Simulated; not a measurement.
# ThP: the cost of one run

Method: DFT HSE06, scalar-relativistic, plane waves, PAW.

### 1 The starting structure

It takes space group Fm-3m (No. 225, cubic). Conventional cell: a = 5.842 Å, b = 5.842 Å, c = 5.842 Å, α = 90.00°, β = 90.00°, γ = 90.00°. Around Th (site symmetry m-3m) lie 6 P at 2.92 Å. P (site symmetry m-3m) has 6 Th at 2.92 Å as nearest neighbours.

Structure file:

```cif
data_structure
_symmetry_space_group_name_H-M 'Fm-3m'
_symmetry_Int_Tables_number 225
_cell_length_a 5.8416
_cell_length_b 5.8416
_cell_length_c 5.8416
_cell_angle_alpha 90.000
_cell_angle_beta 90.000
_cell_angle_gamma 90.000
_cell_volume 199.34
loop_
_atom_site_label
_atom_site_type_symbol
_atom_site_symmetry_multiplicity
_atom_site_Wyckoff_symbol
_atom_site_fract_x
_atom_site_fract_y
_atom_site_fract_z
_atom_site_occupancy
Th1 Th 4 b 0.50000 0.00000 0.00000 1
P1 P 4 a 0.00000 0.00000 0.00000 1
```

An earlier run on this cell at HSE06 gave -0.24 GPa at 24.917 Å³/atom (6×6×6 mesh).

Volume factors to run: 0.980, 1.020, 0.960, 1.040.

### 2 At 0.980 of the relaxed volume

File input.yaml:

```yaml
crystal:
  lattice:
    - [0.0, 2.9011839051, 2.9011839051]
    - [2.9011839051, 0.0, 2.9011839051]
    - [2.9011839051, 2.9011839051, 0.0]
  atoms:
    - { symbol: Th, position: [0.5, 0.5, 0.5] }
    - { symbol: P, position: [0.0, 0.0, 0.0] }
basis:
  ecutwfc: 420
  ecutrho_ratio: 4
kpoints:
  mp_grid: { grid: [6, 6, 6] }
hamiltonian:
  xc: hse06
scf:
  occupations: { method: gaussian, width: 0.05 }
output:
  forces: true
  stress: true
  eigenvalues: true
```

On the command line:

```sh
> dft run input.yaml --threads 4 --pin off --max-ram 8192MiB --backend cpu --events-out ev --progress --plain --runs-dir out
```

What time and memory should one allow on 4 threads of Arm Neoverse V2, shared host?

About 14 s, with a peak of 1.4 GiB.
